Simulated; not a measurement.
Input

```yaml
crystal:
  lattice:
    - [0.0, 3.6821846527, 3.6821846527]
    - [3.6821846527, 0.0, 3.6821846527]
    - [3.6821846527, 3.6821846527, 0.0]
  atoms:
    - { symbol: Lu, position: [0.125, 0.125, 0.125] }
    - { symbol: Lu, position: [0.875, 0.875, 0.875] }
hamiltonian:
  xc: rpbe
  pseudopotentials:
    kind: paw
    paw:
      Lu: "pseudopotentials/Lu.paw"
basis:
  ecutwfc: 420
  fft_grid_basis: typed
kpoints:
  mp_grid: { grid: [8, 8, 8], shift: [0, 0, 0] }
magnetization:
  spin_polarized: false
scf:
  occupations: { method: fermi_dirac, width: 0.1 }
  lower_state_search: "off"
output:
  stress: true
```

Output

```
band count auto-derived: 31 (N_el = 50.0; filled up to band 25; 30 by the electrons, moments and atoms)
Engine: dft, aarch64-unknown-linux-gnu
Pseudopotentials: kind: paw
Pseudopotential: Lu, paw, valence charge 25, recommended cutoff 420 eV (normal) 
Functional definition: RPBE
  parameter kappa = 0.804
  parameter beta = 0.06672455060314922
  exchange = rpbe_x(kappa = kappa, mu = beta*pi^2/3)
  correlation = pbe_c(beta = beta)
Crystal: 2 atoms, lattice volume = 99.850 Å³
Basis set: ecut = 420 eV, 1917 PW (Γ)
Bands: 31, of which v1, the nominal top of the filled ones, is band 25 counted from 1 (24 counted from 0)
Symmetry: 48 space group operations
Space group: Fd-3m (ITA 227), of the structure as read, at distance tolerance 4.6e-5 Å
k-points: 29 of 512
Non-local potential: Lu, projectors of the file, l = 0: 3, l = 1: 2, l = 2: 2, l = 3: 3
PAW form: soft (Blöchl's): semilocal exchange-correlation on the pseudo side does not see the compensation charge
PAW frozen core: Lu, regenerated for the run's functional, and the local potential with it (the file was generated under x = pbe(κ = 0.804, μ = 0.2195149727645171), c = pbe(β = 0.06672455060314922))
PAW one-centre angular grid: Lu, 590 points (default); XC on 64 Gauss nodes
Initial density: superposition of atomic densities (neutral atoms: chi_scale 0, normalization atom), corrected by the library's trained network
Initial wavefunctions: pseudopotential atomic-orbital guess
Functional: x = rpbe, c = pbe(β = 0.06672455060314922)
SCF iter   1: F=—  HF=-29485.653069 eV  |F-HF|=—  |Δ(HF+E_count)|=         —  Δρ=3.99e-3  dr2=1.56e-2  ethr=1.77e-3  ⟨swp⟩=5.6  Hψ=3753  notcnv=0
SCF iter   2: F=—  HF=-29485.674337 eV  |F-HF|=—  |Δ(HF+E_count)|=   2.13e-2  Δρ=4.90e-3  dr2=1.60e-2  ethr=3.12e-5  ⟨swp⟩=3.0  Hψ=2858  notcnv=0
SCF iter   3: F=—  HF=-29485.649896 eV  |F-HF|=—  |Δ(HF+E_count)|=   2.44e-2  Δρ=1.09e-3  dr2=8.91e-4  ethr=3.12e-5  ⟨swp⟩=3.0  Hψ=2178  notcnv=0
SCF iter   4: F=—  HF=-29485.649865 eV  |F-HF|=—  |Δ(HF+E_count)|=   3.05e-5  Δρ=1.92e-4  dr2=2.96e-5  ethr=1.78e-6  ⟨swp⟩=3.1  Hψ=2641  notcnv=0
SCF iter   5: F=—  HF=-29485.649915 eV  |F-HF|=—  |Δ(HF+E_count)|=   4.98e-5  Δρ=7.50e-5  dr2=3.86e-6  ethr=5.92e-8  ⟨swp⟩=2.1  Hψ=1565  notcnv=0
SCF iter   6: F=-29485.649918 eV  HF=-29485.649918 eV  |F-HF|=2.98e-8  |Δ(HF+E_count)|=   3.23e-6  Δρ=7.39e-6  dr2=7.89e-8  ethr=2.00e-10  ⟨swp⟩=5.6  Hψ=6240  notcnv=0
SCF 1 converged in 6 iterations: F = -29485.649918 eV  dr2 = 7.89e-8
SCF converged after 6 iterations
Free energy (F): -29485.649918 eV
Harris-Foulkes:  -29485.649918 eV  (|F-HF|=2.98e-8)
Internal energy: -29485.493877 eV  (E = F + TS)
E sigma→0 (E₀):  -29485.571898 eV
Entropy (-TS):   -0.156041 eV (-78.020 meV/atom)
Fermi energy:    6.883258 eV
--- Per-component energies (eV) ---
  E_band       = -392.918391
  E_kinetic    = 826.964142
  E_local      = -16787.322920  (includes V_loc(G=0)·N_el)
  E_nonlocal   = 1155.954804
  E_hartree    = 7107.970677
  E_xc         = -431.030348
  E_vxc        = -508.074788  (∫ρ·V_xc dr)
  E_paw        = -14774.660054  (= ΣΔE_a)
  E_vpaw       = 703.580406  (= ΣTr[D̂ρ^β])
  E_aug_tail   = 0.000075  (compensation charges beyond the density's cutoff)
  E_ewald      = -6583.046939
  E_core_change = -0.323314  (= ΣΔE_core)
  E_smearing   = -0.156041  (= −TS)
  E_closure    = -0.000000  (closes the sum)
  Σ components = -29485.649918   (vs F -29485.649918, Δ=0.00e0)
--- Stress (GPa, compression-positive) ---
        1.056062       0.000000      -0.000000
       -0.000000       1.056062      -0.000000
       -0.000000      -0.000000       1.056062
  P = ⅓ Tr σ = 1.0561 GPa (10.561 kbar)
```

The RPBE equation of state behind this (2 atoms in its input) took 3.2 s on 2 threads (processor not recorded). The program was a development build.
